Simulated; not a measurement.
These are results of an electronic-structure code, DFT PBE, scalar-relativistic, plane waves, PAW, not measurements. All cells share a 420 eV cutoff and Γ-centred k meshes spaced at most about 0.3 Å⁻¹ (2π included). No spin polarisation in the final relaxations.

All energies are static (0 K, no zero-point motion).

Two relaxed structures of Mg₃ZnS₄:

A.

Space group Pm-3m (No. 221). a = 5.202 Å, b = 5.202 Å, c = 5.202 Å, α = 90.00°, β = 90.00°, γ = 90.00°
```csv
atom,site,symmetry,x,y,z
Mg,3d,4/mm.m,0.0000,0.0000,0.5000
Zn,1b,m-3m,0.5000,0.5000,0.5000
S,3c,4/mm.m,0.5000,0.5000,0.0000
S,1a,m-3m,0.0000,0.0000,0.0000
```

B.

Space group P-43m (No. 215). a = 5.635 Å, b = 5.635 Å, c = 5.635 Å, α = 90.00°, β = 90.00°, γ = 90.00°
```
atom  site  symmetry       x       y       z
  Mg    3c     -42.m  0.5000  0.0000  0.5000
  Zn    1a      -43m  0.0000  0.0000  0.0000
   S    4e       .3m  0.2441  0.7559  0.7559
```

Question: Which would you expect to be lower, and how large is the difference?

Answer: B is lower, by 66 meV/atom. A has Mg and Zn ordered on rock salt sites, space group Pm-3m (No. 221), 17.6 Å³/atom and a gap of 0.11 eV on its mesh; B has Mg and Zn ordered on zinc blende sites, space group P-43m (No. 215), 22.4 Å³/atom and a gap of 2.88 eV. Counting S atoms around Mg and Zn (those within 1.25 times the shortest such distance or 1.15 times the sum of covalent radii), A has Mg 6, Zn 6 and B has Mg 4, Zn 4. The lower one is the more open, so pressure narrows the difference. In A, around Mg lie 6 S at 2.60 Å; Zn is surrounded by 6 S at 2.60 Å; S on a site of symmetry 4/mmm has 2 Zn at 2.60 Å and 4 Mg at 2.60 Å; 1 more site not described. In B, Mg has 4 S at 2.46 Å; around Zn lie 4 S at 2.38 Å; S is surrounded by 1 Zn at 2.38 Å and 3 Mg at 2.46 Å. Both come from invented guesses.

Kohn–Sham gaps at this level usually fall short of measured ones.

Time and hardware: of two of the runs behind this (PBE cell relaxation; inputs of 8 atoms), the shorter took 15 s of wall time and the longer 22 s, on one thread of Intel Xeon 6975P-C (Granite Rapids). Launch command: `dft run input.yaml --threads 1 --pin off --max-ram 2560MiB --backend cpu --events-out ev --progress --plain --runs-dir out`. The hosts were shared, so the times are rough. The program was a development build.
